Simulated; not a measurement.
These are results of DFT PBE, scalar-relativistic, plane waves, PAW, and for the lanthanide a 4f-in-core norm-conserving potential, in the program, not measurements. All cells share a 630 eV cutoff and Γ-centred k meshes spaced at most about 0.3 Å⁻¹ (about 0.25 or finer for metals, 2π included). No spin polarisation.

All energies are static (0 K, no zero-point motion).

Question: Order these relaxed structures of CaDyAs3 by energy, lowest first, with the energy over the lowest of them.
A.

```cif
data_structure
_symmetry_space_group_name_H-M 'Pm-3m'
_symmetry_Int_Tables_number 221
_cell_length_a 5.1807
_cell_length_b 5.1807
_cell_length_c 5.1807
_cell_angle_alpha 90.000
_cell_angle_beta 90.000
_cell_angle_gamma 90.000
_cell_volume 139.04
loop_
_atom_site_label
_atom_site_type_symbol
_atom_site_symmetry_multiplicity
_atom_site_Wyckoff_symbol
_atom_site_fract_x
_atom_site_fract_y
_atom_site_fract_z
_atom_site_occupancy
Ca1 Ca 1 b 0.50000 0.50000 0.50000 1
Dy1 Dy 1 a 0.00000 0.00000 0.00000 1
As1 As 3 c 0.50000 0.00000 0.50000 1
```

B.

```cif
data_structure
_symmetry_space_group_name_H-M 'Pm-3m'
_symmetry_Int_Tables_number 221
_cell_length_a 5.3637
_cell_length_b 5.3637
_cell_length_c 5.3637
_cell_angle_alpha 90.000
_cell_angle_beta 90.000
_cell_angle_gamma 90.000
_cell_volume 154.31
loop_
_atom_site_label
_atom_site_type_symbol
_atom_site_symmetry_multiplicity
_atom_site_Wyckoff_symbol
_atom_site_fract_x
_atom_site_fract_y
_atom_site_fract_z
_atom_site_occupancy
Ca1 Ca 1 b 0.50000 0.50000 0.50000 1
Dy1 Dy 1 a 0.00000 0.00000 0.00000 1
As1 As 3 d 0.00000 0.00000 0.50000 1
```

C.

```cif
data_structure
_symmetry_space_group_name_H-M 'P-6m2'
_symmetry_Int_Tables_number 187
_cell_length_a 4.8067
_cell_length_b 4.8067
_cell_length_c 10.2382
_cell_angle_alpha 90.000
_cell_angle_beta 90.000
_cell_angle_gamma 120.000
_cell_volume 204.86
loop_
_atom_site_label
_atom_site_type_symbol
_atom_site_symmetry_multiplicity
_atom_site_Wyckoff_symbol
_atom_site_fract_x
_atom_site_fract_y
_atom_site_fract_z
_atom_site_occupancy
Ca1 Ca 1 e 0.66667 0.33333 0.00000 1
Dy1 Dy 1 b 0.00000 0.00000 0.50000 1
As1 As 2 g 0.00000 0.00000 0.75911 1
As2 As 1 a 0.00000 0.00000 0.00000 1
```

Answer: B (0 meV/atom), A (419 meV/atom), C (457 meV/atom). Forms: B cubic perovskite type, Pm-3m; A cubic perovskite type, Pm-3m; C P-6m2. Counting As atoms around Ca and Dy (those within 1.25 times the shortest such distance or 1.15 times the sum of covalent radii, 1.27 where that leaves under three; the shortest distance is added where it exceeds 1.18 times the sum of covalent radii): B has Ca 12 from 3.8 Å, Dy 6; A has Ca 6, Dy 12; C has Ca 3, Dy 2. C holds As–As units of three or more atoms (shortest 2.47 Å) (bonds between like non-metal atoms; other contacts aren't counted). All come from invented guesses. The lowest form computed isn't among them: it has space group P4mm (No. 99), 32.1 Å³/atom and lies 195 meV/atom below the best shown.

Cells relaxed within their symmetry can be saddle points. Some types were kept out of the candidates beforehand, so the set may lack a known form.

The lanthanide is trivalent by construction, without f bands, f moments or other valences.
